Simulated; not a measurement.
# Guessed and relaxed cells of Na2Pd2O3

The cell of Na2Pd2O3 is invented: random cell by space group and Wyckoff sites (I4mm, No. 107). Lengths were set from tabulated atomic sizes, so they are only a guess.

POSCAR.start

```
Na Pd O
1.0
    -2.78322    2.78322    3.15702
     2.78322   -2.78322    3.15702
     2.78322    2.78322   -3.15702
Na Pd O
2 2 3
Direct
  0.03078 0.03078 0.00000
  0.40639 0.40639 0.00000
  0.86204 0.36204 0.50000
  0.36204 0.86204 0.50000
  0.64288 0.14288 0.50000
  0.14288 0.64288 0.50000
  0.65512 0.65512 0.00000
```

Method: DFT PBE, scalar-relativistic, plane waves, PAW. Cutoff 420 eV, Gaussian smearing, Γ-centred meshes. Cell and atoms relax first on a coarse mesh, the cell is then made exact in the group found at 0.06 to 0.08 Å, and last on a converged mesh; the steps can't lower the symmetry of their start. A test start found moments, so the last steps have collinear spin.

POSCAR.end

```
Na Pd O
1.0
    -2.33066    2.33066    4.03661
     2.33066   -2.33066    4.03661
     2.33066    2.33066   -4.03661
Na Pd O
2 2 3
Direct
  0.77016 0.77016 0.00000
  0.22984 0.22984 0.00000
  0.50000 0.00000 0.50000
  0.00000 0.50000 0.50000
  0.25000 0.75000 0.50000
  0.75000 0.25000 0.50000
  0.50000 0.50000 0.00000
```

The symmetry goes from I4mm (No. 107) to I4/mmm (No. 139). The volume per atom shrinks by 10.3 %, from 14.0 to 12.5 Å³. The shortest distance goes from 1.38 Å (Pd–O) to 2.02 Å (Pd–O). The end is written in a standard setting, so origin, axes and order of atoms can differ from the start's.

```yaml
Volume_per_atom: 12.53 Å³
Density: 5.81 g/cm³
Energy_over_the_elements: −0.68 eV/atom
Gap_on_the_10×10×10_mesh_of_the_7-atom_cell: 0 eV (a metal)
Net_moment_per_atom: 0.17 μB
Moment_by_site: Pd 0.3 (×2); O 0.3 (×2) μB
```

The zero of energy is the elements' standard structures at the same level (O₂ as a molecule); no fitted shifts are applied. Whether it is stable depends on the other phases of the system, which aren't compared here.

The last run used collinear spin and Gaussian smearing of 0.10 eV. The magnetic state reached may not be the lowest. A structure relaxed within its symmetry needn't be a true minimum.

Wall-clock times with 7 atoms in the input, where recorded: PBE single point, 28 s; PBE cell relaxation (2 runs), 53 s to 4.8 min each. They ran on one thread of Arm Neoverse V1. Launch command: `dft run input.yaml --threads 1 --pin off --max-ram 2560MiB --backend cpu --events-out ev --progress --plain --runs-dir out`. Each time covers all that its run computed. The hosts were shared with other jobs. The program was a development build.
